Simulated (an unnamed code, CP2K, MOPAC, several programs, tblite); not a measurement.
Energy against volume for BaS in the zincblende structure, at fixed shape and fractional coordinates, computed by several methods (PBE and r2SCAN, where shown, with plane waves in the unnamed code); the cell shown is that of r2SCAN. It is cubic, F-43m (No. 216); a = 7.039 Å in the conventional setting, 43.59 Å³ an atom. Ba is surrounded by 4 S at 3.05 Å; S is surrounded by 4 Ba at 3.05 Å. The cell comes from a prototype generator: it can be a known phase or a hypothetical one. Spin polarisation is off. Energies count from each curve's lowest point; fits are third-order Birch-Murnaghan.

Space group F-43m (No. 216). a = 7.039 Å, b = 7.039 Å, c = 7.039 Å, α = 90.00°, β = 90.00°, γ = 90.00°

| atom | site | symmetry | x | y | z |
| --- | --- | --- | --- | --- | --- |
| Ba | 4a | -43m | 0.0000 | 0.0000 | 0.0000 |
| S | 4d | -43m | 0.2500 | 0.2500 | 0.7500 |

Task: r2SCAN, on the shape of its own relaxed cell, gives
```tsv
V (Å³/atom)	E (meV/atom)
40.977	15.52
42.285	3.64
43.592	0.00
44.900	3.46
46.208	13.02
```
What equilibrium volume and bulk modulus follow?

Result: V₀ = 43.58 Å³ an atom and B₀ = 29 GPa.

GFN2-xTB (tblite), on the shape of the cell shown, as a cluster of 64 atoms at the zone centre:
```tsv
V (Å³/atom)	E (meV/atom)
38.361	0.00
40.977	14.11
43.592	38.71
46.208	67.65
48.823	100.14
```
This method gives a far smaller gap than DFT in a full basis, or none.
The lowest point is an end point, so the minimum isn't bracketed.

PM7 (MOPAC), on the shape of the cell shown, as a cluster of 64 atoms at the zone centre:
```tsv
V (Å³/atom)	E (meV/atom)
38.361	54.73
40.977	0.00
43.592	8.84
46.208	70.12
48.823	161.05
```
The points scatter about a smooth fit, a numerical artefact, so no fit is quoted.

Task: PBE/DZVP (CP2K), on the shape of the cell shown, gives
```
V (Å³/atom)  E (meV/atom)
     38.361        100.51
     40.977         29.07
     43.592          0.00
     46.208          2.40
     48.823         28.21
```
What equilibrium volume and bulk modulus follow?

Result: V₀ = 44.64 Å³ an atom and B₀ = 29 GPa.

Task: PBE, on the shape of its own relaxed cell, gives
```
V (Å³/atom)  E (meV/atom)
     40.977         14.29
     42.285          3.22
     43.592          0.00
     44.900          3.52
     46.208         12.83
```
What equilibrium volume and bulk modulus follow?

Result: V₀ = 43.53 Å³ an atom and B₀ = 28 GPa.

The runs are scalar-relativistic, without spin-orbit coupling.

Wall time of the runs, where recorded: PBE single point in the unnamed code (5 runs, 2 atoms), 1.2 to 1.3 s each on 2 threads; r2SCAN single point in the unnamed code (5 runs, 2 atoms), 2.8 to 3.2 s each on 2 threads. They ran on Arm Neoverse V1. Each time covers all that its run computed. The hosts were shared with other jobs. The unnamed code was a development build.
